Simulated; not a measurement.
Structure relaxation of ZrIr

Computed with an electronic-structure code, DFT PBE, scalar-relativistic, plane waves, PAW. Cutoff 420 eV, Γ-centred k mesh, Gaussian smearing, no spin polarisation in the final step.

This is the end of a relaxation of cell and atoms.

```yaml
crystal:
  lattice:
    - [0.00000, 2.71386, 2.71386]
    - [2.71386, 0.00000, 2.71386]
    - [2.71386, 2.71386, 0.00000]
  atoms:
    - { symbol: Zr, position: [0.00000, 0.00000, 0.00000] }
    - { symbol: Ir, position: [0.50000, 0.50000, 0.50000] }
```

The zero of energy is the elements' standard structures at the same level; no fitted shifts are applied.

Task: What space group does it have?

Result: Fm-3m (No. 225). Conventional cell: a = 5.428 Å. Zr is coordinated by 6 Ir at 2.71 Å; Ir is coordinated by 6 Zr at 2.71 Å.

Task: What is its formation energy per atom?

Result: -0.49 eV/atom.

Task: Is it a metal?

Result: Yes, bands cross the Fermi level on the 18×18×18 mesh.

The final run used a 18×18×18 mesh on its 2-atom cell and 0.10 eV smearing. The k mesh leaves about 4 meV/atom of noise in metals. Spin–orbit coupling is left out. The cell came from a trial start, so ZrIr may not exist in this structure.

Cost: 3 runs of about 1.7 core-minutes in all, on Intel Xeon Platinum 8488C (Sapphire Rapids) (shared hosts).